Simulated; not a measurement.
Level of theory: DFT PBE, scalar-relativistic, plane waves, PAW. Cutoff 420 eV, Γ-centred meshes of about 0.25 Å⁻¹ or finer for metals and 0.3 Å⁻¹ for insulators (2π included), Gaussian smearing. Collinear spin where magnetic atoms keep a moment.

All energies are static (0 K, no zero-point motion).

Two forms of RuBr4 were relaxed alike.

A. (ferromagnetic moments up to 1.1 μB)

```yaml
crystal:
  lattice:
    - [4.42380, -5.12729, 0.00000]
    - [4.42380, 5.12729, 0.00000]
    - [0.00000, 0.00000, 3.78402]
  atoms:
    - { symbol: Ru, position: [0.00000, 0.00000, 0.00000] }
    - { symbol: Br, position: [0.27432, 0.27432, 0.00000] }
    - { symbol: Br, position: [0.72568, 0.72568, 0.00000] }
    - { symbol: Br, position: [0.16498, 0.83502, 0.50000] }
    - { symbol: Br, position: [0.83502, 0.16498, 0.50000] }
```

B. (no moments)

```yaml
crystal:
  lattice:
    - [-4.03979, 4.03979, 4.03979]
    - [4.03979, -4.03979, 4.03979]
    - [4.03979, 4.03979, -4.03979]
  atoms:
    - { symbol: Ru, position: [0.00000, 0.00000, 0.00000] }
    - { symbol: Br, position: [0.33260, 0.33260, 0.33260] }
    - { symbol: Br, position: [0.66740, 0.00000, 0.00000] }
    - { symbol: Br, position: [0.00000, 0.00000, 0.66740] }
    - { symbol: Br, position: [0.00000, 0.66740, 0.00000] }
```

Question: Which would you expect to be lower, and how large is the difference?

Answer: A is lower, by 158 meV/atom. A has space group Cmmm (No. 65), 34.3 Å³/atom and a gap of 0.18 eV on its mesh; B has space group I-43m (No. 217), 52.7 Å³/atom and a gap of 0.72 eV. Counting Br atoms around Ru (those within 1.25 times the shortest such distance or 1.15 times the sum of covalent radii), A has Ru 6 and B has Ru 4. Their magnetic states differ too, which can make part of the margin. In A, around Ru lie 6 Br at 2.43–2.54 Å; Br on a site of symmetry 2mm is surrounded by 1 Ru at 2.43 Å; around Br on a site of symmetry m2m lie 2 Ru at 2.54 Å. In B, Ru is surrounded by 4 Br at 2.33 Å; Br has 1 Ru at 2.33 Å. Both come from trial cells of a structure search.

No dispersion correction is applied, so the spacing and binding between layers, chains or molecules are poorly described (Cmmm, I-43m), and this can change margins and order among such cells. Kohn–Sham gaps at this level usually fall short of measured ones. Trial moments fell under 0.15 μB along the way in I-43m; another start might hold them. Small gaps are read on the mesh alone, and bands can cross between its points. Cells relaxed within their symmetry can be saddle points.

Cost: 3 of the runs behind this (PBE cell relaxation; inputs of 5 atoms) took 21 s to 8 min of wall time each, on one thread of Intel Xeon at 2.7 GHz. Launch command: `dft run input.yaml --threads 1 --pin off --max-ram 2560MiB --backend cpu --events-out ev --progress --plain --runs-dir out`. The hosts were shared, so the times are rough. The program was a development build.
